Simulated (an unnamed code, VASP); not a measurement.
# Cross-check of GeF2 between VASP and the unnamed code

Aim: how closely do two programs agree when they are given the same cell, functional and k mesh? The cell is generated by rule, not measured, and may not be a known phase. The cell is taken from a series of runs on this material, whose earlier steps may have relaxed, scaled, displaced or heated it; both programs get it as it stands.

Calculated with the unnamed code; plane waves, with VASP 6.6.1 beside it; PBE.

The structure was built from a prototype and need not be the compound's stable phase.

### 1. The structure

The structure is tetragonal, space group P4_2/mnm (No. 136). The conventional cell has a = 5.239 Å, b = 5.239 Å, c = 3.549 Å, α = 90.00°, β = 90.00°, γ = 90.00°. Nearest to Ge lie 6 F at 2.25 to 2.30 Å. F has 3 Ge at 2.25 to 2.30 Å nearest. Farther neighbours and most contacts between anions are not listed.

### 2. VASP: zone-centre phonons, PBE

Second derivatives magnify differences that forces hide, and they need a tight electronic threshold.

Lines of VASP's logs that name or quote its potential files are left out.

The input, INCAR:

```
SYSTEM = GeF2
PREC = Accurate
ENCUT = 600
EDIFF = 1E-08
NELM = 120
ISMEAR = 0
SIGMA = 0.01
LREAL = .FALSE.
ALGO = Normal
GGA = PE
NBANDS = 34
LORBIT = 11
LWAVE = .FALSE.
LCHARG = .FALSE.
ISIF = 2
IBRION = 8
LASPH = .TRUE.
GGA_COMPAT = .FALSE.
EFERMI = MIDGAP
KPAR = 2
```

The input, POSCAR:

```
GeF2
1.0
    5.2390464767      0.0000000000      0.0000000000
    0.0000000000      5.2390464767      0.0000000000
    0.0000000000      0.0000000000      3.5488479333
Ge F
2 4
Direct
    0.0000000000      0.0000000000      0.0000000000
    0.5000000000      0.5000000000      0.5000000000
    0.3030272295      0.3030272295      0.0000000000
    0.6969727705      0.6969727705      0.0000000000
    0.8030272295      0.1969727705      0.5000000000
    0.1969727705      0.8030272295      0.5000000000
```

The input, KPOINTS:

```
Automatic mesh
0
Gamma
4 4 8
0 0 0
```

Potentials, in the order of the species: Ge_d and F (PBE family, release 64).

Command:

```console
mpirun -np 2 vasp_std
```

Numbers of over 12 decimals in the logs are rounded to 6 here.

What it wrote:

```text
[banner, memory and clock lines left out]
running    2 mpi-ranks, on    1 nodes
 distrk:  each k-point on    1 cores,    2 groups
 distr:  one band on    1 cores,    1 groups

 POSCAR found type information on POSCAR GeF
 POSCAR found :  2 types and       6 ions
 LDA part: xc-table for (Slater+PW92), standard interpolation
 POSCAR, INCAR and KPOINTS ok, starting setup
 FFT: planning ... GRIDC
 FFT: planning ... GRID_SOFT
 FFT: planning ... GRID
 WAVECAR not read
 entering main loop
       N       E                     dE             d eps       ncg     rms          rms(c)
DAV:   1     0.736862525392E+03    0.73686E+03   -0.31080E+04  2538   0.398E+03
DAV:   2     0.106395235642E+03   -0.63047E+03   -0.60812E+03  2200   0.986E+02
DAV:   3    -0.219743019192E+02   -0.12837E+03   -0.12612E+03  2324   0.254E+02
DAV:   4    -0.310470680264E+02   -0.90728E+01   -0.90154E+01  2336   0.772E+01
DAV:   5    -0.312825330313E+02   -0.23547E+00   -0.23509E+00  2322   0.128E+01    0.106E+01
DAV:   6    -0.280466933558E+02    0.32358E+01   -0.12711E+01  2636   0.358E+01    0.373E+00
DAV:   7    -0.280535335620E+02   -0.68402E-02   -0.10607E+00  2194   0.613E+00    0.208E+00
DAV:   8    -0.280455933753E+02    0.79402E-02   -0.18685E-01  2322   0.381E+00    0.468E-01
DAV:   9    -0.280445340844E+02    0.10593E-02   -0.24593E-02  3150   0.172E+00    0.135E-01
DAV:  10    -0.280458577719E+02   -0.13237E-02   -0.26319E-03  2208   0.447E-01    0.417E-02
DAV:  11    -0.280458636532E+02   -0.58813E-05   -0.14946E-04  2716   0.126E-01    0.131E-02
DAV:  12    -0.280458669460E+02   -0.32929E-05   -0.25031E-05  2432   0.614E-02    0.104E-02
DAV:  13    -0.280458663852E+02    0.56081E-06   -0.76271E-06  3044   0.294E-02    0.134E-03
DAV:  14    -0.280458661431E+02    0.24211E-06   -0.10955E-06  2942   0.140E-02    0.595E-04
DAV:  15    -0.280458661871E+02   -0.43991E-07   -0.56443E-08  2216   0.238E-03    0.303E-04
DAV:  16    -0.280458661881E+02   -0.98680E-09   -0.62261E-09  1192   0.745E-04
   1 F= -.28045866E+02 E0= -.28045866E+02  d E =0.000000E+00
 Linear response reoptimize wavefunctions to high precision
DAV:   1    -0.280458661893E+02   -0.12451E-08   -0.18229E-09  1038   0.541E-04
DAV:   2    -0.280458661895E+02   -0.14006E-09   -0.55276E-10  1032   0.218E-04
DAV:   3    -0.280458661894E+02    0.44565E-10   -0.13204E-10  1026   0.116E-04
 Linear response DOF=           4
 Linear response progress:
  Degree of freedom:   1/  4
       N       E                     dE             d eps       ncg     rms          rms(c)
RMM:   1    -0.194527012404E+00   -0.19453E+00    0.27228E+00  4244   0.285E+01
RMM:   2    -0.199414514876E+00   -0.48875E-02   -0.12235E-02  6098   0.660E-01    0.907E-02
RMM:   3    -0.198455935190E+00    0.95858E-03   -0.14024E-03  6329   0.237E-01    0.689E-02
RMM:   4    -0.198154221428E+00    0.30171E-03   -0.28127E-04  6320   0.115E-01    0.277E-02
RMM:   5    -0.197893174916E+00    0.26105E-03   -0.12907E-04  6568   0.579E-02    0.997E-03
RMM:   6    -0.197906461493E+00   -0.13287E-04    0.30239E-05  6640   0.208E-02    0.257E-03
RMM:   7    -0.197933592377E+00   -0.27131E-04   -0.99168E-06  6754   0.777E-03    0.107E-03
RMM:   8    -0.197936517984E+00   -0.29256E-05   -0.52814E-06  6284   0.368E-03    0.180E-04
RMM:   9    -0.197937510292E+00   -0.99231E-06   -0.63711E-06  6929   0.152E-03    0.142E-04
RMM:  10    -0.197938415376E+00   -0.90508E-06   -0.44512E-07  6600   0.675E-04    0.640E-05
RMM:  11    -0.197938425971E+00   -0.10595E-07    0.70371E-07  6763   0.331E-04    0.298E-05
RMM:  12    -0.197938927057E+00   -0.50109E-06   -0.23398E-07  6768   0.161E-04    0.814E-06
RMM:  13    -0.197938839892E+00    0.87164E-07    0.29410E-07  6552   0.787E-05    0.101E-05
RMM:  14    -0.197939042430E+00   -0.20254E-06   -0.27261E-07  6880   0.445E-05    0.284E-06
RMM:  15    -0.197939007370E+00    0.35060E-07   -0.18701E-07  6219   0.228E-05    0.299E-06
RMM:  16    -0.197939037308E+00   -0.29938E-07   -0.15130E-07  5948   0.107E-05    0.118E-06
RMM:  17    -0.197939046065E+00   -0.87572E-08   -0.74079E-08  5427   0.572E-06    0.627E-07
 first order change of Fermi-energy   0.28139E-04
 force on displaced ion       1 direction 1 :  -5.115   0.936   0.000
 Linear response progress:
  Degree of freedom:   2/  4
       N       E                     dE             d eps       ncg     rms          rms(c)
RMM:   1    -0.187836646918E+00   -0.18784E+00    0.24951E+00  2942   0.265E+01
RMM:   2    -0.192225750231E+00   -0.43891E-02   -0.95834E-03  4208   0.629E-01    0.766E-02
RMM:   3    -0.191630177451E+00    0.59557E-03   -0.51211E-04  4363   0.176E-01    0.408E-02
RMM:   4    -0.191048404631E+00    0.58177E-03   -0.98217E-05  4673   0.927E-02    0.871E-03
RMM:   5    -0.191022476123E+00    0.25929E-04   -0.15460E-04  4660   0.367E-02    0.179E-03
RMM:   6    -0.191002492660E+00    0.19983E-04   -0.29804E-05  4850   0.189E-02    0.669E-04
RMM:   7    -0.191008328321E+00   -0.58357E-05   -0.25464E-05  4819   0.949E-03    0.445E-04
RMM:   8    -0.191013779541E+00   -0.54512E-05   -0.29381E-05  4918   0.546E-03    0.235E-04
RMM:   9    -0.191015372367E+00   -0.15928E-05   -0.12456E-05  4869   0.324E-03    0.325E-05
RMM:  10    -0.191014365989E+00    0.10064E-05    0.17500E-06  4978   0.209E-03    0.457E-05
RMM:  11    -0.191015702979E+00   -0.13370E-05    0.18459E-06  4897   0.145E-03    0.129E-05
RMM:  12    -0.191015588729E+00    0.11425E-06    0.90391E-07  4655   0.102E-03    0.376E-05
RMM:  13    -0.191016144281E+00   -0.55555E-06   -0.85506E-07  4878   0.735E-04    0.235E-05
RMM:  14    -0.191016687665E+00   -0.54338E-06   -0.71355E-07  4924   0.540E-04    0.191E-06
[...]
RMM:  18    -0.191017113187E+00   -0.12448E-06   -0.58527E-07  5004   0.163E-04    0.768E-07
RMM:  19    -0.191017150072E+00   -0.36885E-07   -0.46981E-07  4808   0.121E-04    0.111E-06
RMM:  20    -0.191017157059E+00   -0.69863E-08   -0.37529E-07  3729   0.908E-05    0.335E-07
RMM:  21    -0.191017117160E+00    0.39898E-07   -0.31024E-07  4267   0.713E-05    0.396E-06
RMM:  22    -0.191017119502E+00   -0.23418E-08   -0.26280E-07  2448   0.537E-05    0.471E-06
RMM:  23    -0.191017120504E+00   -0.10019E-08   -0.21612E-07  1767   0.415E-05    0.526E-06
RMM:  24    -0.191017125441E+00   -0.49372E-08   -0.13088E-07  2674   0.326E-05    0.528E-06
RMM:  25    -0.191017123609E+00    0.18322E-08   -0.96619E-08  1683   0.253E-05    0.566E-06
 first order change of Fermi-energy  -0.13872E-03
 force on displaced ion       1 direction 3 :   0.000   0.000   1.109
 Linear response progress:
  Degree of freedom:   3/  4
       N       E                     dE             d eps       ncg     rms          rms(c)
RMM:   1    -0.548263741315E+00   -0.54826E+00    0.65388E-01  6692   0.356E+00
RMM:   2    -0.542978270531E+00    0.52855E-02   -0.10168E-02  5656   0.584E-01    0.898E-02
RMM:   3    -0.544147393477E+00   -0.11691E-02   -0.44819E-04  5547   0.136E-01    0.498E-02
RMM:   4    -0.545464794997E+00   -0.13174E-02   -0.13382E-04  5458   0.852E-02    0.111E-02
RMM:   5    -0.545575538606E+00   -0.11074E-03   -0.22271E-05  5717   0.273E-02    0.536E-03
RMM:   6    -0.545553684408E+00    0.21854E-04    0.28235E-05  5806   0.127E-02    0.123E-03
RMM:   7    -0.545549316463E+00    0.43679E-05    0.15387E-05  5803   0.467E-03    0.677E-04
RMM:   8    -0.545542074384E+00    0.72421E-05    0.10216E-05  5711   0.331E-03    0.180E-04
RMM:   9    -0.545542797919E+00   -0.72353E-06    0.52736E-06  5831   0.121E-03    0.842E-05
RMM:  10    -0.545543263596E+00   -0.46568E-06   -0.72165E-07  5859   0.655E-04    0.221E-05
RMM:  11    -0.545543051678E+00    0.21192E-06    0.12461E-06  6032   0.272E-04    0.135E-05
RMM:  12    -0.545543001462E+00    0.50216E-07    0.70515E-07  5912   0.119E-04    0.315E-06
RMM:  13    -0.545543075715E+00   -0.74253E-07    0.64174E-08  6073   0.405E-05    0.183E-06
RMM:  14    -0.545543061456E+00    0.14259E-07    0.79423E-08  5577   0.178E-05    0.560E-07
RMM:  15    -0.545543075488E+00   -0.14031E-07    0.14090E-08  5254   0.883E-06    0.297E-07
RMM:  16    -0.545543072858E+00    0.26294E-08    0.36682E-08  4115   0.408E-06    0.172E-07
 first order change of Fermi-energy  -0.79152E-01
 force on displaced ion       3 direction 1 :  -1.796  -0.887   0.000
 Linear response progress:
  Degree of freedom:   4/  4
       N       E                     dE             d eps       ncg     rms          rms(c)
RMM:   1    -0.537466140858E+00   -0.53747E+00    0.69958E-01  5753   0.352E+00
RMM:   2    -0.533542982984E+00    0.39232E-02   -0.83386E-03  4954   0.544E-01    0.892E-02
RMM:   3    -0.534789755380E+00   -0.12468E-02   -0.46555E-04  4972   0.132E-01    0.495E-02
RMM:   4    -0.536281170401E+00   -0.14914E-02   -0.20160E-04  4869   0.819E-02    0.970E-03
RMM:   5    -0.536365123247E+00   -0.83953E-04   -0.14771E-05  5359   0.209E-02    0.344E-03
RMM:   6    -0.536282340391E+00    0.82783E-04   -0.14418E-06  4996   0.670E-03    0.666E-04
RMM:   7    -0.536293119409E+00   -0.10779E-04   -0.73894E-08  5361   0.217E-03    0.269E-04
RMM:   8    -0.536292211364E+00    0.90804E-06   -0.55755E-08  5236   0.719E-04    0.651E-05
RMM:   9    -0.536292359948E+00   -0.14858E-06    0.72276E-08  5382   0.249E-04    0.234E-05
RMM:  10    -0.536292936298E+00   -0.57635E-06    0.22270E-07  5446   0.101E-04    0.695E-06
RMM:  11    -0.536292976484E+00   -0.40186E-07   -0.51075E-08  5479   0.405E-05    0.264E-06
RMM:  12    -0.536292945266E+00    0.31218E-07    0.23905E-08  5459   0.165E-05    0.591E-07
RMM:  13    -0.536292949414E+00   -0.41477E-08   -0.11136E-08  4395   0.542E-06    0.264E-07
 first order change of Fermi-energy   0.76646E-04
 force on displaced ion       3 direction 3 :   0.005   0.005  -0.634
 Linear response finished
```

[end of part 1 of 3]

[Lines on the potential files, build, host, timing and source positions are cut from VASP's logs without a mark.]

[Logs are printed without paths, hosts, clocks, repeated set-up lines and the standing remarks that a program may print on its own settings, such as how far it seeks lower states.]

[Hosts, paths, dates, database ids (printed as entryN), source tags and the programs' standing remarks are cut or masked in the printed files.]

[VASP runs that did not converge can be left out without a line of their own.]
